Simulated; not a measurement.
Method: DFT PBE, scalar-relativistic, plane waves, PAW. Cutoff 420 eV, Γ-centred meshes of about 0.25 Å⁻¹ or finer for metals and 0.3 Å⁻¹ for insulators (2π included), Gaussian smearing. No spin polarisation.

Relaxed structures of Li3Si2N3, with energies over the first row. Coordination counts N atoms around Li and Si (those within 1.25 times the shortest such distance or 1.15 times the sum of covalent radii; a plus sign parts nearer from farther groups; a slash parts the counts of unlike sites).

```
#  form                                   sites  V (Å³/atom)          coordination  ΔE (meV/atom)
1    P1  Li 1a, 1a, 1a; Si 1a, 1a; N 1a, 1a, 1a         10.5        Li 2+1/3, Si 3              0
2    Pm  Li 1b, 1a, 1b; Si 1b, 1a; N 1a, 1b, 1a         11.1  Li 2/2+1/3+1, Si 3/5            114
```

A further structure, relaxed alike:

```
CELL_PARAMETERS angstrom
4.30501 -2.62841 0.00000
4.30501 2.62841 0.00000
0.00000 0.00000 8.31710
ATOMIC_POSITIONS crystal
Li 0.01579 0.26044 0.77123
Li 0.31276 0.68724 0.95943
Li 0.73956 0.98421 0.77123
Li 0.26044 0.01579 0.27123
Li 0.68724 0.31276 0.45943
Li 0.98421 0.73956 0.27123
Si 0.58269 0.13870 0.09032
Si 0.86130 0.41731 0.09032
Si 0.13870 0.58269 0.59032
Si 0.41731 0.86130 0.59032
N 0.60366 0.78902 0.10228
N 0.21098 0.39634 0.10228
N 0.81766 0.18234 0.23290
N 0.39634 0.21098 0.60228
N 0.78902 0.60366 0.60228
N 0.18234 0.81766 0.73290
```

Problem. Place it among the others.

Solution. It falls between rows 1 and 2, 77 meV/atom above row 1, with space group Cmc2_1 (No. 36) and 11.8 Å³/atom. Counting N atoms around Li and Si, this cell has Li 3, Si 3 and row 1 has Li 2+1/3, Si 3. This cell and row 1 both hold Si–Si pairs. Li on a site of symmetry 1 has 2 N at 2.02–2.11 Å, 1 N at 2.30 Å, 1 Li at 2.38 Å and 2 Si at 2.49–2.59 Å; Li on a site of symmetry m is surrounded by 3 N at 2.00–2.13 Å; Si is surrounded by 3 N at 1.72–1.76 Å, 1 Si at 2.40 Å and 3 Li at 2.49–2.69 Å; around N on a site of symmetry 1 lie 2 Si at 1.72–1.73 Å, 2 Li at 2.11–2.13 Å and 1 Li at 2.30 Å; 1 more site not described.

Trial moments fell under 0.15 μB along the way in Pm; another start might hold them. Row 1 has imaginary phonons (to 101i cm⁻¹), so it is a saddle point at this level. A kick in its own cell came back all the same. With atoms moved at random, the further cell (by 8 meV/atom) fell into a lower structure. Row 2 had no clear such test and can be a saddle point.

Wall times, where recorded: PBE single point (2 runs, 8 atoms), 22 to 26 s each on one thread; PBE cell relaxation (3 runs, 8 to 16 atoms), 1.7 to 2.9 min each on one thread; PBE phonon run, 25 min on 3 threads. They ran on Intel Xeon Platinum 8488C (Sapphire Rapids). Launch command of the longest: `dft run input.yaml --threads 3 --pin off --max-ram 7680MiB --backend cpu --events-out ev --progress --plain --runs-dir out`. This isn't a like-for-like benchmark. The hosts were shared, and the program was a development build.
